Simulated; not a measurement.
# Coordination and ⁴⁷Ti quadrupole coupling in Ti4AlN3

Cell: a structure deposited in the COD whose atoms were relaxed with PBE, the cell held.

Space group P6_3/mmc (No. 194); a = 2.9910, c = 23.3960 Å, γ = 120.00°.

```csv
site,Wyckoff,site symmetry,x,y,z
Ti1,4e,3m.,0.0000,0.0000,0.1544
Ti5,4f,3m.,0.3333,0.6667,0.0539
Al,2c,-6m2,0.3333,0.6667,0.2500
N11,2a,-3m.,0.0000,0.0000,0.0000
N13,4f,3m.,0.6667,0.3333,0.1057
```

One atom of each set is listed.

Method: Kohn–Sham DFT, r2SCAN, plane waves and PAW, scalar-relativistic, 500 eV cutoff, Γ-centred 14×14×2 k-points, Fermi–Dirac smearing 0.05 eV.

Q(⁴⁷Ti) = 302.0 mb.

Task: Order the Ti environments from the weakest to the strongest quadrupole coupling.
A. Ti1: 3 N at 2.07 Å
B. Ti5: 6 N at 2.11–2.14 Å

Result: B (3.51 MHz, η = 0.00), A (9.71 MHz, η = 0.00).

An axis of threefold or higher order runs through Ti5 and Ti1, so V_zz lies along it and η is zero.

The run finds no gap above 0.1 eV (a metal, or nearly one), so the gradients can move by 10 % or more with the k-mesh.

Time and hardware: the run behind this (16 atoms in its input) took 27 s of wall time on 4 threads of Intel Xeon Platinum 8259CL (Skylake/Cascade Lake), with a peak memory of 1.6 GiB. The host was shared, so the time is rough. The program was a development build.
